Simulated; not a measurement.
## Run, Zr₂CuSb₃

The input, for the program (plane waves, PAW):

```yaml
crystal:
  lattice:
    - [3.941845, 0.000659, 3.0e-06]
    - [0.000659, 3.943243, -0.000822]
    - [6.0e-06, -0.001815, 8.707161]
  atoms:
    - { symbol: Cu, position: [0.021165, 0.014611, 0.979776], spin: 1, spin_axis: [0.0, -0.00021, 1.0] }
    - { symbol: Zr, position: [0.023266, 0.480341, 0.721813] }
    - { symbol: Zr, position: [0.559913, 0.972882, 0.268887] }
    - { symbol: Sb, position: [0.521229, 0.540089, 0.000952] }
    - { symbol: Sb, position: [0.995429, 0.508816, 0.375489] }
    - { symbol: Sb, position: [0.509658, 0.010675, 0.630509] }
kpoints:
  mp_grid: { grid: [5, 5, 2], shift: [0.5, 0.5, 0.5] }
magnetization:
  noncollinear: true
  spin_orbit: true
scf:
  occupations: { method: gaussian, width: 0.0637 }
  lower_state_search: "off"
  max_iter: 200
hamiltonian:
  pseudopotentials: { kind: paw_fr }
  xc: r2scan
basis:
  ecutwfc: 500
  fft_grid_basis: typed
output:
  forces: true
  stress: true
  eigenvalues: true
  populations: true
  elf: true
  write_potential: true
  volumetric_format: npy
  dos:
    e_range: [-12, 8]
    de: 0.05
    projected: { site_lists: { Cu: [Cu], Sb: [Sb], Zr: [Zr] } }
    method: { smearing: { sigma: 0.1, scheme: gaussian } }
checkpoint:
  read: saved_state
```

The run starts from an earlier solution of this cell. The state carries no moments; the state need not be the lowest.

Output (shortened):

```
SCF iter   1: F=-34477.0818 eV  Δρ=1.02e-2  dr2=4.07e-3  dr2_τ=2.31e-1  dr2_m=3.21e-2  |M|=2.03e-3 ∫|m|=6.18e-2 μB
SCF iter   2: F=-34477.1395 eV  Δρ=2.01e-3  dr2=1.55e-3  dr2_τ=4.26e-4  dr2_m=1.83e-3  |M|=1.08e-3 ∫|m|=2.00e-2 μB  κ⁻¹=1.0e0(r=1)
SCF iter   3: F=-34477.1405 eV  Δρ=1.49e-3  dr2=1.12e-3  dr2_τ=1.51e-4  dr2_m=8.24e-4  |M|=1.24e-3 ∫|m|=1.02e-2 μB  κ⁻¹=3.5e-2(r=2)
SCF iter   4: F=-34477.1409 eV  Δρ=1.06e-3  dr2=6.38e-4  dr2_τ=7.87e-5  dr2_m=4.02e-4  |M|=9.99e-4 ∫|m|=5.87e-3 μB  κ⁻¹=1.7e-2(r=3)
SCF iter   5: F=-34477.1413 eV  Δρ=7.50e-4  dr2=1.38e-4  dr2_τ=9.59e-6  dr2_m=1.96e-4  |M|=7.80e-4 ∫|m|=3.52e-3 μB  κ⁻¹=1.1e-3(r=4)
SCF iter   6: F=-34477.1414 eV  Δρ=5.25e-4  dr2=6.42e-5  dr2_τ=2.39e-6  dr2_m=9.63e-5  |M|=5.77e-4 ∫|m|=2.30e-3 μB  κ⁻¹=5.4e-4(r=5)
SCF iter   7: F=-34477.1414 eV  Δρ=3.69e-4  dr2=5.65e-6  dr2_τ=1.32e-5  dr2_m=4.71e-5  |M|=4.20e-4 ∫|m|=1.49e-3 μB  κ⁻¹=2.6e-5(r=6)
SCF iter   8: F=-34477.1414 eV  Δρ=2.59e-4  dr2=7.50e-7  dr2_τ=1.28e-7  dr2_m=2.31e-5  |M|=3.04e-4 ∫|m|=9.95e-4 μB
SCF iter   9: F=-34477.1414 eV  Δρ=1.82e-4  dr2=3.88e-7  dr2_τ=3.26e-7  dr2_m=1.13e-5  |M|=2.43e-4 ∫|m|=7.42e-4 μB  κ⁻¹=1.0e0(r=1)
SCF iter  10: F=-34477.1414 eV  Δρ=2.39e-5  dr2=1.64e-7  dr2_τ=1.44e-8  dr2_m=1.95e-7  |M|=8.88e-5 ∫|m|=1.97e-4 μB  κ⁻¹=5.4e-2(r=2)
SCF iter  11: F=-34477.1414 eV  Δρ=7.00e-6  dr2=1.34e-7  dr2_τ=2.24e-8  dr2_m=1.99e-10  |M|=4.93e-5 ∫|m|=9.87e-5 μB  κ⁻¹=4.5e-3(r=3)
SCF iter  12: F=-34477.1414 eV  Δρ=5.74e-6  dr2=1.06e-7  dr2_τ=1.36e-8  dr2_m=1.33e-10  |M|=4.15e-5 ∫|m|=8.27e-5 μB  κ⁻¹=1.8e-4(r=4)
SCF iter  13: F=-34477.1414 eV  Δρ=2.15e-6  dr2=1.93e-8  dr2_τ=7.49e-9  dr2_m=6.72e-10  |M|=1.67e-5 ∫|m|=3.87e-5 μB  κ⁻¹=6.6e-6(r=5)
SCF iter  14: F=-34477.1414 eV  Δρ=2.73e-6  dr2=6.13e-9  dr2_τ=1.90e-9  dr2_m=3.25e-11  |M|=1.85e-5 ∫|m|=3.47e-5 μB
Magnetization: |M| = 0.0000 μB,  M = ( 0.0000, +0.0000,  0.0000) μB
Absolute magnetization: 0.0000 μB (∫|m|, with the PAW one-centre terms)
  site 0: m = ( 0.0000, +0.0000,  0.0000) μB, |m| = 0.0000 μB  (R = 1.12 Å)
  site 1: m = (+0.0000,  0.0000,  0.0000) μB, |m| = 0.0000 μB  (R = 1.15 Å)
  site 2: m = ( 0.0000, +0.0000,  0.0000) μB, |m| = 0.0000 μB  (R = 1.10 Å)
  site 3: m = (+0.0000, +0.0000, +0.0000) μB, |m| = 0.0000 μB  (R = 1.12 Å)
  site 4: m = ( 0.0000, +0.0000, +0.0000) μB, |m| = 0.0000 μB  (R = 1.10 Å)
  site 5: m = ( 0.0000,  0.0000, +0.0000) μB, |m| = 0.0000 μB  (R = 1.15 Å)
Free energy (F): -34477.1414 eV
Harris-Foulkes:  -34477.1414 eV  (|F-HF|=6.91e-10)
Internal energy: -34477.1380 eV  (E = F + TS)
E sigma→0 (E₀):  -34477.1397 eV
Entropy (-TS):   -0.0035 eV (-0.579 meV/atom)
Fermi energy:    12.9635 eV
--- Forces (eV/Å), atoms counted from 1 ---
  atom   1  Cu     0.0683     0.0906     0.1656
  atom   2  Zr    -0.5336     1.3966     1.0191
  atom   3  Zr    -2.1487     1.7032    -0.6290
  atom   4  Sb     0.0890    -0.9288    -0.4914
  atom   5  Sb     2.0099    -1.2089     0.2449
  atom   6  Sb     0.5151    -1.0527    -0.3092
--- Stress (GPa, compression-positive) ---
        1.1579      -1.7143       1.5359
       -1.7143       1.9766      -0.1177
        1.5359      -0.1177      -0.4809
  P = ⅓ Tr σ = 0.8845 GPa (8.845 kbar)
--- Löwdin populations: 6 sites ---
  site symbol       q [e]
     0     Cu     18.5757
     1     Zr     11.7583
     2     Zr     11.7060
     3     Sb     15.3127
     4     Sb     15.1608
     5     Sb     15.1430
  spilling = 0.0039 (of n_electrons = 88.0000)
```

Origin: a strained cell with displaced atoms, so it need not be a known compound. Caveats: the k mesh is coarse if the cell is a metal; atoms or cell far from equilibrium.

Run time: the run behind this (6 atoms in its input) took 4.6 min of wall time on 2 threads (processor not recorded). The program was a development build.
